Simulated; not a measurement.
This Tl₄Te structure is the end of a relaxation. The cell was found from a structure generator's guess, not taken from experiment.

Method: DFT PBE, scalar-relativistic, plane waves, PAW. Cutoff 420 eV, Γ-centred mesh, Gaussian smearing, no spin polarisation.

```
Tl Te
1.0
     4.30270    0.00000    0.00000
    -2.15135    3.72625    0.00000
     0.00000    0.00000   11.08569
Tl Te
4 1
Direct
  0.33333 0.66667 0.82156
  0.33333 0.66667 0.39390
  0.66667 0.33333 0.17844
  0.66667 0.33333 0.60610
  0.00000 0.00000 0.00000
```

Formation energies are uncorrected and refer to the elements' standard structures at the same level.

Question: Find its symmetry and describe it.

Answer: P-3m1 (No. 164). Conventional cell: a = 4.303 Å, c = 11.086 Å. Tl on its first site is surrounded by 3 Te at 3.18 Å and 3 Tl at 3.45 Å; around Tl on its second site lie 6 Tl at 3.42–3.45 Å; around Te lie 6 Tl at 3.18 Å.

Question: How far does it lie from the elements in energy?

Answer: −0.05 eV/atom.

Question: Is it a metal?

Answer: Yes, bands cross the Fermi level on the 12×12×4 mesh.

Question: From what recipe could a structure generator have reached it?

Answer: One such recipe: species swapped into a database cell of Co4H (P-3m1, No. 164). Other recipes can lead to the same cell.

The last run used a 12×12×4 mesh (in the run's order of axes) for its 5-atom cell and Gaussian smearing of 0.10 eV. Spin–orbit coupling, which can matter for Te and Tl, is left out. The reference form of Te is held partly by dispersion forces, which this level lacks. Symmetry constrained the relaxation, so the result can be a saddle point. Another cell of the same search, in R-3m, lies 71 meV/atom lower, so this cell isn't the stable form at this level.

Timing: 3 of the runs behind this (PBE cell relaxation; inputs of 5 atoms) needed 29 s to 5.3 min of wall time each, on one thread of Arm Neoverse V1. Launch command: `dft run input.yaml --threads 1 --pin off --max-ram 2560MiB --backend cpu --events-out ev --progress --plain --runs-dir out`. The hosts were shared, so the times are rough. The program was a development build.
